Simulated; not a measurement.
# InGa3N4: rattling a relaxed structure

The structure comes from a generated guess, relaxed at this level; another structure or a mixture of phases may lie lower.

Computed with an electronic-structure code, DFT PBE, scalar-relativistic, plane waves, PAW. Plane waves to 420 eV, a k mesh through Γ of 6×6×6 on the computed 8-atom cell and Gaussian smearing (0.02 eV); no spin polarisation.

The cell below (8 atoms, space group P-43m (No. 215)) is relaxed within its symmetry.

```xyz
8
Lattice="4.6734 0.0000 0.0000 0.0000 4.6734 0.0000 0.0000 0.0000 4.6734" Properties=species:S:1:pos:R:3 pbc="T T T"
In    2.3367    2.3367    2.3367
Ga    2.3367    0.0000    0.0000
Ga    0.0000    0.0000    2.3367
Ga    0.0000    2.3367    0.0000
N     3.5712    1.1022    3.5712
N     3.5712    3.5712    1.1022
N     1.1022    1.1022    1.1022
N     1.1022    3.5712    3.5712
```

For the test it was strained at random (σ = 1.5 % a component), the atoms were moved at random (σ = 0.15 Å), and all was relaxed again on a coarse 4×4×4 mesh (in the run’s order of axes) with 0.10 eV smearing, with no symmetry imposed.

**Question.** What happens?

**Answer.** It returns, within 1 meV/atom of the unmoved cell on that mesh and with the same symmetry when read at 0.1 Å. No instability shows in this cell; modes of other wave vectors, which need another repeat, aren't tested.

Wall times with 8 atoms in the input, where recorded: PBE single point, 3.7 s; PBE cell relaxation (2 runs), 17 s to 1.9 min each. They ran on one thread of Intel Xeon Platinum 8259CL (Skylake/Cascade Lake). This isn't a like-for-like benchmark. The hosts were shared, so the times are rough. The program was a development build.
